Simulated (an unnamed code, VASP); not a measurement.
## In28P27 (start site: In_i (6-fold void)): VASP beside the unnamed code

Wanted: the spread between two codes on one cell, functional and k mesh. The cell is taken from a series of runs on this material, whose earlier steps may have relaxed, scaled, displaced or heated it; both programs get it as it stands.

Method: plane waves, with VASP 6.6.1 beside it; PBEsol, in the unnamed code.

### 1. Set-up

The cell holds 55 atoms: 28 In and 27 P. Its edges and angles: a = 12.532 Å, b = 12.532 Å, c = 12.532 Å, α = 60.0°, β = 60.0°, γ = 60.0°. It derives from InP (InP (F-43m)). Nearest the centre at fractional (0.708, 0.208, 0.208): In28 at 1.27 Å, P47 at 2.49 Å, P48 at 2.49 Å, P50 at 2.50 Å, In23 at 2.65 Å, In20 at 2.67 Å, In22 at 2.68 Å, P39 at 3.85 Å.

Coordinates:

```cif
data_structure
_symmetry_space_group_name_H-M 'P 1'
_symmetry_Int_Tables_number 1
_cell_length_a 12.5318
_cell_length_b 12.5318
_cell_length_c 12.5318
_cell_angle_alpha 60.000
_cell_angle_beta 60.000
_cell_angle_gamma 60.000
_cell_volume 1391.64
loop_
_atom_site_label
_atom_site_type_symbol
_atom_site_fract_x
_atom_site_fract_y
_atom_site_fract_z
_atom_site_occupancy
In1 In 0.00308 0.99971 0.99877 1
In2 In 0.00308 0.99927 0.33234 1
In3 In 0.00207 0.99996 0.66571 1
In4 In 0.00309 0.33327 0.99833 1
In5 In 0.00450 0.33019 0.32927 1
In6 In 0.00497 0.33011 0.66864 1
In7 In 0.00209 0.66662 0.99902 1
In8 In 0.00499 0.66954 0.32919 1
In9 In 0.00190 0.66645 0.66555 1
In10 In 0.33545 0.99994 0.99900 1
In11 In 0.33496 0.99947 0.33218 1
In12 In 0.33511 0.99967 0.66670 1
In13 In 0.33497 0.33311 0.99852 1
In14 In 0.31008 0.34163 0.34070 1
In15 In 0.33478 0.33324 0.66660 1
In16 In 0.33513 0.66762 0.99871 1
In17 In 0.33478 0.66751 0.33233 1
In18 In 0.33529 0.66664 0.66575 1
In19 In 0.66853 0.99954 0.99859 1
In20 In 0.67725 0.97451 0.34086 1
In21 In 0.66877 0.99927 0.66662 1
In22 In 0.67730 0.34173 0.97359 1
In23 In 0.67631 0.34051 0.33958 1
In24 In 0.66562 0.33015 0.66811 1
In25 In 0.66878 0.66755 0.99832 1
In26 In 0.66564 0.66902 0.32924 1
In27 In 0.66558 0.66950 0.66860 1
In28 In 0.58459 0.24923 0.24829 1
P29 P 0.08574 0.08327 0.08235 1
P30 P 0.08563 0.08219 0.41597 1
P31 P 0.08578 0.08212 0.74943 1
P32 P 0.08564 0.41689 0.08128 1
P33 P 0.06926 0.42173 0.42081 1
P34 P 0.08573 0.41672 0.74927 1
P35 P 0.08578 0.75035 0.08119 1
P36 P 0.08573 0.75020 0.41581 1
P37 P 0.08519 0.74987 0.74892 1
P38 P 0.41860 0.08316 0.08224 1
P39 P 0.41657 0.08094 0.41777 1
P40 P 0.41877 0.08325 0.74927 1
P41 P 0.41659 0.41870 0.08001 1
P42 P 0.41584 0.41876 0.41784 1
P43 P 0.41763 0.41691 0.74919 1
P44 P 0.41877 0.75019 0.08233 1
P45 P 0.41763 0.75012 0.41598 1
P46 P 0.41757 0.75032 0.74938 1
P47 P 0.75413 0.08106 0.08018 1
P48 P 0.75436 0.08022 0.41791 1
P49 P 0.75235 0.08216 0.74925 1
P50 P 0.75437 0.41884 0.07929 1
P51 P 0.75642 0.42094 0.42003 1
P52 P 0.75719 0.42171 0.73276 1
P53 P 0.75234 0.75018 0.08124 1
P54 P 0.75721 0.73368 0.42079 1
P55 P 0.75220 0.75023 0.74928 1
```

### 2. The unnamed code: single point, PBEsol

The unnamed code runs on its PAW soft_1 files.

With cell and atoms fixed, the geometry can't cause a difference; cores, projectors, grids and the points listed under the comparison can.

The input, input.yaml:

```yaml
crystal:
  checkpoint: "../q0_M1.relax.run"
  host: checkpoint
basis:
  ecutwfc: 420
  xc_grid: 2
hamiltonian:
  xc: pbesol
  pseudopotentials: { kind: paw, paw: { folder: soft_1 }, xc_functional: pbe }
kpoints:
  mp_grid: { grid: [2, 2, 2], shift: [0.5, 0.5, 0.5] }
magnetization:
  spin_polarized: true
  initial_magnetization: 1
  spin_locking: { lock_magnetization: hard }
scf:
  occupations: { method: fermi_dirac, width: 0.01 }
  max_iter: 80
output:
  forces: true
  eigenvalues: true
  charged_corrections:
    epsilon: 11.88
    static_epsilon: 14.87
    defect_position: [0.708333, 0.208333, 0.208333]
  eigenstates: { localisation: true }
  populations: true
  efg: {}
checkpoint:
  write: "../q0_M1.pbesol.run"
  compress: false
  write_wavefunctions: false
  write_every: 100000
```

Started as:

```bash
$ dft run input.yaml --threads 10 --pin off --max-ram 37683MiB --backend cuda --events-out ev --progress --plain --runs-dir out
```

Numbers of over 12 decimals in the logs are rounded to 6 here.

The log of the run:

```text
crystal.checkpoint: the structure is that of <dir>, a `relax` run, at its step 13: its result, under r2scan at a charge of 0 e; 55 atoms read, 0 with a starting moment; this deck's functional is pbesol; no density is read with it (checkpoint.read); crystal.structure_sha256 for this input is
In: output.efg is read without spin–orbit coupling, which moves field gradients at and beside such atoms by some per cent and up to a factor of two; PAW files take it under magnetization.noncollinear and magnetization.spin_orbit
Engine: dft, x86_64-unknown-linux-gnu
Pseudopotentials: kind: paw
Pseudopotential: In, paw, valence charge 13, recommended cutoff 420 eV (normal), soft_1/In.paw
Pseudopotential: P, paw, valence charge 5, recommended cutoff 420 eV (normal), soft_1/P.paw
Functional definition: PBEsol
  exchange = pbesol_x
  correlation = pbesol_c
device memory: the entry about to start is reckoned to put 28.3 GiB on a device that reports 78.6 GiB free
GPU FFT provider: cuFFT
GPU libraries: cuBLAS 13.8.2, cuFFT 12.4.0, cuSOLVER 12.3.4
Crystal: 55 atoms, lattice volume = 1391.641 Å³
Basis set: ecut = 420 eV, 27317 PW (Γ), exchange–correlation on 180×180×180 points (8 copies of the dense FFT grid, shifted against one another)
Bands: 305, of which v1, the nominal top of the filled ones, is band 250 counted from 1 (249 counted from 0)
Symmetry: 1 space group operations
Space group: P1 (ITA 1), of the structure as read, at distance tolerance 1.1e-4 Å
Magnetic group: BNS 1.1 (UNI 1), of the structure as read, at distance tolerance 1.1e-4 Å
k-points: 4 of 8 (time reversal used)
Non-local potential: In, projectors of the file, l = 0: 2, l = 1: 2, l = 2: 2, l = 3: 1
Non-local potential: P, projectors of the file, l = 0: 2, l = 1: 2, l = 2: 1
PAW form: soft (Blöchl's): semilocal exchange-correlation on the pseudo side does not see the compensation charge
PAW frozen core: In, regenerated for the run's functional, and the local potential with it (the file was generated under x = pbe(κ = 0.804, μ = 0.219515), c = pbe(β = 0.066725))
PAW frozen core: P, regenerated for the run's functional, and the local potential with it (the file was generated under x = pbe(κ = 0.804, μ = 0.219515), c = pbe(β = 0.066725))
PAW one-centre angular grid: In, 590 points (default); XC on 64 Gauss nodes
PAW one-centre angular grid: P, 110 points (default); XC on 64 Gauss nodes
Initial density: superposition of atomic densities (chi_scale 0.1, normalization cell)
Starting moments: Σ|m| = 1 μB on 55 of 55 sites
Initial wavefunctions: pseudopotential atomic-orbital guess
GPU buffer pool allocated for 729000 grid points (all kernels)
GPU transforms: local potential and band sums: pruned to the plane-wave sphere, on 90×90×90
Functional: x = pbesol(κ = 0.804, μ = 0.123457), c = pbesol(β = 0.046)
SCF iter   1: F=—  HF=-174712.291287 eV  |F-HF|=—  |Δ(HF+E_count)|=         —  Δρ=1.87e-2 (↑1.87e-2 ↓1.87e-2)  dr2=3.33e1  dr2_m=5.89e-3  M=1.000 μB ∫|m|=1.003 μB  β_m=0.30  ethr=3.10e-3  ⟨swp⟩=9.0  Hψ=11858  notcnv=0
preconditioner: auto → Resta (q_TF=auto, 2.300 Å⁻¹)  ε∞=4.1  [insulator: Δε(μ)=0.081 eV  Ē_g=12.683 eV  σ=0.010 eV  W_gap=0.66  n_scr=282 (ndim 8)  ℏωp=22.2 eV  f_vac=0.000  D(μ)=16.69/eV (n_scr^D=64)  ε∞_Penn≈4.1]
spin=Collinear: Resta preconditioning applied to the charge; magnetization (m = ρ↑ − ρ↓) channel mixes plain (no charge-response kernel on spin).
SCF iter   2: F=—  HF=-174705.487667 eV  |F-HF|=—  |Δ(HF+E_count)|=    6.80e0  Δρ=1.28e-2 (↑1.26e-2 ↓1.28e-2)  dr2=1.30e1  dr2_m=3.09e-3  M=1.000 μB ∫|m|=1.004 μB  β_m=0.54  ethr=3.10e-3  ⟨swp⟩=2.0  Hψ=3284  notcnv=0  defer=394
SCF iter   3: F=—  HF=-174702.017271 eV  |F-HF|=—  |Δ(HF+E_count)|=    3.47e0  Δρ=3.25e-3 (↑3.18e-3 ↓3.25e-3)  dr2=5.17e-1  dr2_m=2.05e-4  M=1.000 μB ∫|m|=1.011 μB  β_m=0.69  ethr=2.61e-3  ⟨swp⟩=3.8  Hψ=3008  notcnv=0  defer=394
SCF iter   4: F=—  HF=-174702.004514 eV  |F-HF|=—  |Δ(HF+E_count)|=   1.28e-2  Δρ=6.21e-4 (↑6.21e-4 ↓5.84e-4)  dr2=2.98e-2  dr2_m=3.27e-5  M=1.000 μB ∫|m|=1.013 μB  β_m=0.81  ethr=1.04e-4  ⟨swp⟩=3.0  Hψ=3591  notcnv=0  defer=395
SCF iter   5: F=—  HF=-174702.017502 eV  |F-HF|=—  |Δ(HF+E_count)|=   1.30e-2  Δρ=1.79e-4 (↑1.79e-4 ↓1.78e-4)  dr2=3.75e-3  dr2_m=1.67e-6  M=1.000 μB ∫|m|=1.017 μB  β_m=0.90  ethr=5.97e-6  ⟨swp⟩=3.5  Hψ=3000  notcnv=0  defer=395
SCF iter   6: F=—  HF=-174702.020384 eV  |F-HF|=—  |Δ(HF+E_count)|=   2.88e-3  Δρ=9.66e-5 (↑9.66e-5 ↓9.30e-5)  dr2=1.69e-3  dr2_m=2.58e-7  M=1.000 μB ∫|m|=1.017 μB  β_m=0.82  ethr=7.52e-7  ⟨swp⟩=3.8  Hψ=4438  notcnv=0  defer=395
SCF iter   7: F=—  HF=-174702.019132 eV  |F-HF|=—  |Δ(HF+E_count)|=   1.25e-3  Δρ=1.96e-5 (↑1.86e-5 ↓1.96e-5)  dr2=2.03e-5  dr2_m=2.34e-8  M=1.000 μB ∫|m|=1.018 μB  β_m=0.89  ethr=3.39e-7  ⟨swp⟩=2.1  Hψ=2694  notcnv=0  defer=395
[...]
k-point 2 ↑: bands = [... 246 lower, 6.3958, 6.5873, 7.3378, 8.5139, 8.6999, 8.7895, 8.8274, 9.0221, ... 51 higher]
  k-point 3 ↓: bands = [... 246 lower, 6.4137, 6.5966, 7.3616, 8.5383, 8.7259, 8.8091, 8.8469, 9.0414, ... 51 higher]
--- Löwdin populations: 55 sites ---
  site symbol       q [e]    m [muB]
     0     In     12.7232     0.0201
     1      P      5.2493     0.0093
     2     In     12.7211     0.0172
     3      P      5.2432     0.0128
     4     In     12.7080     0.0160
     5      P      5.2427     0.0092
     6     In     12.7212     0.0172
     7      P      5.2432     0.0128
     8     In     12.7082     0.0196
     9      P      5.2388     0.0209
    10     In     12.7036     0.0118
    11      P      5.2431     0.0113
    12     In     12.7081     0.0159
    13      P      5.2427     0.0092
    14     In     12.7036     0.0118
    15      P      5.2431     0.0113
    16     In     12.7038     0.0097
    17      P      5.2476     0.0121
    18     In     12.7088     0.0096
    19      P      5.2491     0.0112
    20     In     12.7217     0.0180
    21      P      5.2246     0.0239
    22     In     12.7232     0.0202
    23      P      5.2494     0.0094
[...]
47      P      5.2387     0.0209
    48     In     12.7212     0.0174
    49      P      5.2432     0.0129
    50     In     12.7082     0.0196
    51      P      5.2387     0.0209
    52     In     12.7035     0.0118
    53      P      5.2430     0.0114
    54     In     12.8536     0.0345
  spilling = 0.002801 (of n_electrons = 499.000000)
```

Wall time 13 s (1 × NVIDIA H100 80GB HBM3 with 10 threads of AMD EPYC 7R13 (Zen 3), shared host); peak memory 2.8 GiB.

Reading the cycles: dr2 is the Hartree energy of the density residual (eV), the measure of convergence; HF is the Harris–Foulkes estimate of the energy, which meets the free energy F at convergence.

### 3. VASP: single point, PBEsol

The same cell, functional, mesh and smearing now go to VASP, with its own data sets.

Lines of VASP's logs that name or quote its potential files are left out.

The input, INCAR:

```
SYSTEM = In28P27
PREC = Accurate
ENCUT = 400
EDIFF = 1E-06
NELM = 200
ISMEAR = -1
SIGMA = 0.01
LREAL = Auto
ALGO = Normal
GGA = PS
NBANDS = 296
ISPIN = 2
MAGMOM = 0.01 0.01 0.01 0.01 0.01 0 0.01 0 0 0 0.01 0.01 0.01 0.01 0.01 0.01 0.01 0.01 0.01 0.01 0.01 0.01 0.02 0.01 0.01 0.01 0 0.01 0.01 0.01 0.01 0.01 0.01 0.01 0.01 0.01 0.01 0.01 0.02 0.01 0.02 0.02 0.01 0.01 0.01 0.01 0.02 0.02 0.01 0.02 0.01 0.01 0.01 0.01 0.01
LORBIT = 11
LWAVE = .FALSE.
LCHARG = .FALSE.
ISIF = 2
ISYM = 0
NUPDOWN = 1
LASPH = .TRUE.
GGA_COMPAT = .FALSE.
KPAR = 4
```

The input, POSCAR:

```
In28P27
1.0
    0.0000000000      8.8613328997      8.8613328997
    8.8613328997      0.0000000000      8.8613328997
    8.8613328997      8.8613328997      0.0000000000
In P
28 27
Direct
    0.0030766619      0.9997105232      0.9987721537
    0.0030812413      0.9992738791      0.3323421198
    0.0020694970      0.9999600083      0.6657065873
    0.0030948574      0.3332682730      0.9983348283
    0.0044974740      0.3301901805      0.3292705714
    0.0049693982      0.3301141087      0.6686432361
    0.0020879039      0.6666182174      0.9990155957
    0.0049938359      0.6695386105      0.3291916284
    0.0019046188      0.6664541855      0.6655482352
    0.3354489940      0.9999366476      0.9989954852
    0.3349623011      0.9994653965      0.3321757230
    0.3351099413      0.9996655042      0.6667001953
    0.3349735911      0.3331118079      0.9985186916
    0.3100809570      0.3416337283      0.3407025290
    0.3347789062      0.3332433503      0.6666026915
    0.3351278675      0.6676179401      0.9987118689
    0.3347834353      0.6675080364      0.3323309151
    0.3352922108      0.6666401433      0.6657453655
    0.6685343297      0.9995392684      0.9985936737
    0.6772540399      0.9745085592      0.3408641823
    0.6687741289      0.9992724164      0.6666208769
    0.6773014672      0.3417322126      0.9735853065
    0.6763148822      0.3405081446      0.3395780071
    0.6656177312      0.3301498028      0.6681117463
    0.6687770734      0.6675484084      0.9983232613
    0.6656378303      0.6690153405      0.3292380499
    0.6655768039      0.6695024698      0.6686046711
    0.5845948103      0.2492265601      0.2482879242
    0.0857374710      0.0832738387      0.0823453145
    0.0856300648      0.0821921772      0.4159695248
    0.0857776661      0.0821226032      0.7494315697
    0.0856360998      0.4168853392      0.0812790429
    0.0692592730      0.4217253581      0.4208061066
    0.0857324607      0.4167247842      0.7492706502
    0.0857819811      0.7503484980      0.0811936408
    0.0857292914      0.7501977535      0.4158115336
    0.0851927993      0.7498655241      0.7489186195
    0.4185977916      0.0831588308      0.0822400487
    0.4165736569      0.0809437578      0.4177749354
    0.4187675439      0.0832510866      0.7492654308
    0.4165876378      0.4186983661      0.0800085330
    0.4158443921      0.4187563595      0.4178410001
    0.4176290309      0.4169105242      0.7491879741
    0.4187681119      0.7501940150      0.0823293797
    0.4176311390      0.7501181151      0.4159814553
    0.4175704652      0.7503214069      0.7493761945
    0.7541299489      0.0810596529      0.0801807121
    0.7543632877      0.0802160880      0.4179059504
    0.7523535484      0.0821575040      0.7492546317
    0.7543717117      0.4188383937      0.0792855312
    0.7564190655      0.4209428088      0.4200252071
    0.7571870039      0.4217090347      0.7327613866
    0.7523433002      0.7501818633      0.0812366362
    0.7572093910      0.7336802130      0.4207872460
    0.7522002181      0.7502260943      0.7492798462
```

The input, KPOINTS:

```
Points of the shifted mesh
8
Reciprocal
 0.2500000000  0.2500000000  0.2500000000 1
 0.2500000000  0.2500000000  0.7500000000 1
 0.2500000000  0.7500000000  0.2500000000 1
 0.2500000000  0.7500000000  0.7500000000 1
 0.7500000000  0.2500000000  0.2500000000 1
 0.7500000000  0.2500000000  0.7500000000 1
 0.7500000000  0.7500000000  0.2500000000 1
 0.7500000000  0.7500000000  0.7500000000 1
```

PAW data sets: In_d and P (PBE family, release 64).

Started as:

```bash
$ mpirun -np 8 vasp_std
```

The log of the run:

```text
[banner, memory and clock lines left out]
running    8 mpi-ranks, on    1 nodes
[...]
|                                                                             |
|           W    W    AA    RRRRR   N    N  II  N    N   GGGG   !!!           |
|           W    W   A  A   R    R  NN   N  II  NN   N  G    G  !!!           |
|           W    W  A    A  R    R  N N  N  II  N N  N  G       !!!           |
|           W WW W  AAAAAA  RRRRR   N  N N  II  N  N N  G  GGG   !            |
|           WW  WW  A    A  R   R   N   NN  II  N   NN  G    G                |
|           W    W  A    A  R    R  N    N  II  N    N   GGGG   !!!           |
|                                                                             |
|     For optimal performance we recommend to set                             |
|       NCORE = 2 up to number-of-cores-per-socket                            |
|     NCORE specifies how many cores store one orbital (NPAR=cpu/NCORE).      |
|     This setting can greatly improve the performance of VASP for DFT.       |
[...]
|                                                                             |
|     You enforced a specific xc type in the INCAR file but a different       |
|     [... a line on the potential file left out ...]
|     I HOPE YOU KNOW WHAT YOU ARE DOING!                                     |
|                                                                             |

 LDA part: xc-table for (Slater+PW92), standard interpolation
 POSCAR, INCAR and KPOINTS ok, starting setup
[...]
entering main loop
       N       E                     dE             d eps       ncg     rms          rms(c)
DAV:   1     0.531812119851E+04    0.53181E+04   -0.18056E+05  9472   0.164E+03
DAV:   2     0.729247223156E+03   -0.45889E+04   -0.44963E+04  9472   0.474E+02
DAV:   3    -0.163089412474E+03   -0.89234E+03   -0.83818E+03 10464   0.225E+02
DAV:   4    -0.253885158144E+03   -0.90796E+02   -0.89283E+02 11792   0.673E+01
[...]
DAV:  14    -0.246721843965E+03   -0.33033E-05   -0.41118E-05 10368   0.164E-02    0.241E-02
DAV:  15    -0.246721847089E+03   -0.31239E-05   -0.96567E-06 11240   0.973E-03    0.762E-03
DAV:  16    -0.246721846777E+03    0.31183E-06   -0.78718E-07  5856   0.434E-03
   1 F= -.24672185E+03 E0= -.24671946E+03  d E =-.478120E-02  mag=     1.0000
```

OUTCAR, selected parts (step 3):

```text
  FREE ENERGIE OF THE ION-ELECTRON SYSTEM (eV)
  ---------------------------------------------------
  free  energy   TOTEN  =      -246.7218467767 eV

  energy  without entropy=     -246.7170655784  energy(sigma->0) =     -246.71945618

 magnetization (x)
# of ion       s       p       d       tot
------------------------------------------
    1        0.008   0.003   0.000   0.011
    2        0.006   0.002   0.000   0.009
    3        0.008   0.001   0.000   0.009
    4        0.006   0.002   0.000   0.009
    5        0.008   0.002   0.000   0.010
    6        0.004   0.001   0.000   0.006
    7        0.008   0.001   0.000   0.009
    8        0.004   0.001   0.000   0.006
    9        0.003   0.001   0.000   0.005
   10        0.004   0.001   0.000   0.005
   11        0.007   0.002   0.000   0.010
   12        0.008   0.003   0.000   0.011
   13        0.007   0.002   0.000   0.010
[...]
--------------------------------------------------
tot          0.364   0.167   0.013   0.545

[... 2 further parts left out ...]
[key lines of the parts left out:]
E-fermi :   5.7599
```

The run ends at a pressure of 0.63 GPa, with forces up to 0.12 eV/Å.

### 4. Comparison

Known differences besides the potentials themselves: VASP starts from the moments at which the unnamed code ended; the cutoff is 420 eV in the unnamed code and 400 eV in VASP (PREC = Accurate, projectors in real space); the unnamed code makes its cores anew for this functional, VASP keeps those of its PBE data sets. Total energies have different zeros and are not compared.

Both answers:

```
                             quantity  unnamed  VASP  difference
total moment, fixed by the input (μB)    1.00  1.00        0.00
```

Forces on 10 of the 55 atoms, those with the largest forces and the largest differences (eV/Å; atoms numbered as in POSCAR):

```
atom         unnamed x, y, z            VASP x, y, z
In11  -0.055, -0.053, -0.043  -0.056, -0.051, -0.042
In13  -0.055, -0.042, -0.055  -0.055, -0.040, -0.053
In14  -0.002, -0.027, -0.027   0.006, -0.035, -0.035
In19  -0.044, -0.053, -0.055  -0.044, -0.051, -0.053
In20  -0.027, -0.010, -0.026  -0.035, -0.002, -0.034
In22  -0.026, -0.026, -0.010  -0.033, -0.034, -0.002
 P39     0.041, 0.039, 0.110     0.042, 0.039, 0.107
 P41     0.041, 0.111, 0.038     0.041, 0.107, 0.038
 P47     0.107, 0.040, 0.041     0.103, 0.040, 0.041
 P51     0.058, 0.060, 0.059     0.055, 0.056, 0.056
```

The forces differ by 2.5 meV/Å r.m.s., which is 8.1 % of the r.m.s. force of 0.031 eV/Å (both taken over all components).

### 5. Summary of results

```yaml
r_m_s_force_difference_single_point_pbesol: 2.5 meV/Å
```

In words: The r.m.s. force difference is 2.5 meV/Å (single point, PBEsol), within the 12 meV/Å picked in this series as the mark of a large difference. Such differences can come from data sets, numerical settings and the points named under the comparisons, not from the functional's error against experiment.

[Lines on the potential files, build, host, timing and source positions are cut from VASP's logs without a mark.]

[Logs are printed without paths, hosts, clocks, repeated set-up lines and the standing remarks that a program may print on its own settings, such as how far it seeks lower states.]

[Hosts, paths, dates, database ids (printed as entryN), source tags and the programs' standing remarks are cut or masked in the printed files.]

[VASP runs that did not converge can be left out without a line of their own.]
